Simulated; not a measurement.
Start of a relaxation of ZnCd₅O₆:

```cif
data_structure
_symmetry_space_group_name_H-M 'Pmmm'
_symmetry_Int_Tables_number 47
_cell_length_a 3.5451
_cell_length_b 5.0136
_cell_length_c 10.6354
_cell_angle_alpha 90.000
_cell_angle_beta 90.000
_cell_angle_gamma 90.000
_cell_volume 189.03
loop_
_atom_site_label
_atom_site_type_symbol
_atom_site_symmetry_multiplicity
_atom_site_Wyckoff_symbol
_atom_site_fract_x
_atom_site_fract_y
_atom_site_fract_z
_atom_site_occupancy
Zn1 Zn 1 c 0.00000 0.00000 0.50000 1
Cd1 Cd 2 q 0.00000 0.00000 0.83333 1
Cd2 Cd 1 f 0.50000 0.50000 0.00000 1
Cd3 Cd 2 t 0.50000 0.50000 0.33333 1
O1 O 2 r 0.00000 0.50000 0.83333 1
O2 O 1 b 0.50000 0.00000 0.00000 1
O3 O 2 s 0.50000 0.00000 0.33333 1
O4 O 1 g 0.00000 0.50000 0.50000 1
```

Theory: DFT PBE, scalar-relativistic, plane waves, PAW. Cutoff 420 eV, Gaussian smearing, Γ-centred meshes. Cell and atoms relax first on a coarse mesh and then on a finer one. In between, the cell is made exact in the group found at 0.06 Å. In metals the finer mesh still leaves noise of several meV/atom or more. The steps can't lower the symmetry of their start. No spin polarisation in the relaxation; trial moments died out in a coarse test.

A guess keeps its type if space group and coordination stay and the shape of the cell changes little (axis ratios within about 15 %, angles within 6°); the volume may change.

Question: Does it keep its structure type, or change into something else?

Answer: It keeps its type. The symmetry stays Pmmm (No. 47). The volume per atom shrinks by 17.4 %, from 15.8 to 13.0 Å³. The shortest distance goes from 2.51 Å (Cd–O and Zn–O) to 2.22 Å (Zn–O). Counting neighbours within 15 % of an atom's shortest distance, the start has Cd 6, O 6, Zn 6 and the end Cd 6, O 6, Zn 6.

Energies over the elements count from the elements' standard structures at the same level (O₂ as a molecule), with no fitted energy shifts.

Question: At what energy does it end?

Answer: −1.03 eV/atom.

The last run used a 12×8×4 mesh (in the run's order of axes) for its 12-atom cell and Gaussian smearing of 0.10 eV. Symmetry constrained the relaxation, so the result can be a saddle point. Another cell of ZnCd5O6 relaxed alike, in P-4m2, lies 28 meV/atom lower, so this cell isn't the stable form at this level.

Wall times with 12 atoms in the input, where recorded: PBE single point (3 runs), 18 s to 2 min each; PBE cell relaxation (3 runs), 4 to 8.8 min each. They ran on one thread of AMD EPYC (Zen 3). Launch command: `dft run input.yaml --threads 1 --pin off --max-ram 2560MiB --backend cpu --events-out ev --progress --plain --runs-dir out`. The times give a sense of scale, and aren't a controlled comparison. The hosts were shared, and the program was a development build.
